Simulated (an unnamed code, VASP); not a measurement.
One calculation of CsH, two programs

File INCAR:

```
ALGO = Normal ; EDIFF = 1E-6
ENCUT = 520 ; GGA = PE
ISIF = 2 ; ISMEAR = -1
LASPH = T ; LCHARG = F
LREAL = F ; LWAVE = F
NBANDS = 12 ; NELM = 100
PREC = Accurate ; SIGMA = 0.02
```

The input KPOINTS:

```
k-points
0
Gamma
  6 6 6
```

File POSCAR:

```
CsH
1.0
   -0.1017095823      3.4951746506      3.4951746506
    3.4951746506     -0.1017095823      3.4951746506
    3.3934650683      3.3934650683      0.0000000000
Cs H
1 1
Direct
   -0.0060244774     -0.0060244774      0.0060244774
    0.2560244774      0.2560244774      0.2439755226
```

Input for the unnamed code:

```yaml
crystal:
  lattice:
    - [-0.1017095823, 3.4951746506, 3.4951746506]
    - [3.4951746506, -0.1017095823, 3.4951746506]
    - [3.3934650683, 3.3934650683, 0.0]
  atoms:
    - { symbol: Cs, position: [-0.0060244774, -0.0060244774, 0.0060244774] }
    - { symbol: H, position: [0.2560244774, 0.2560244774, 0.2439755226] }
kpoints:
  mp_grid: { grid: [6, 6, 6] }
  band_path:
    path:
      - [0.0, 0.0, 0.0]
      - [-0.5, -0.5, 0.0]
      - [-0.375, -0.375, 0.25]
      - [-0.375, 0.0, 0.375]
      - [0.0, 0.0, 0.5]
      - [-0.5, -0.25, 0.25]
    npoints: 1
hamiltonian:
  xc: pbe
scf:
  occupations: { method: fermi_dirac, width: 0.02 }
  n_extra_bands: 4
output:
  forces: true
  stress: true
  eigenvalues: true
```

Change from the starting cell: shear_xy strain -5.8%.

Alike in both runs: task single point; functional PBE; k mesh 6 × 6 × 6; occupations fermi-dirac, width 0.02 eV; no spin polarisation.

```csv
,VASP,unnamed code
version,VASP 6.6.1,unnamed code
potentials or method,"VASP PAW PBE potentials, release 64 (Cs_sv, H)","plane waves, PAW"
plane-wave cutoff (eV),520,420
valence electrons in the cell,10,10
```

|  | VASP | unnamed code | unnamed code less VASP |
| --- | --- | --- | --- |
| gap on the k mesh at the Fermi level (eV) | 2.88 | 2.88 | +0.002 |
| pressure (GPa) | 0.0 | 0.0 | +0.01 |
| largest component of the traceless stress (GPa) | 0.16 | 0.16 | 0.000 |
| rms of the force components (eV/Å) | 0.004 | 0.004 | +0.0001 |

Atom by atom the forces differ by 0.000 eV/Å (rms over components). With one functional, cell and mesh, what is left measures potentials, basis and numerics.

Caveats: spin-orbit coupling is left out, which moves the levels of the heavy elements. A k mesh can miss the band edges.
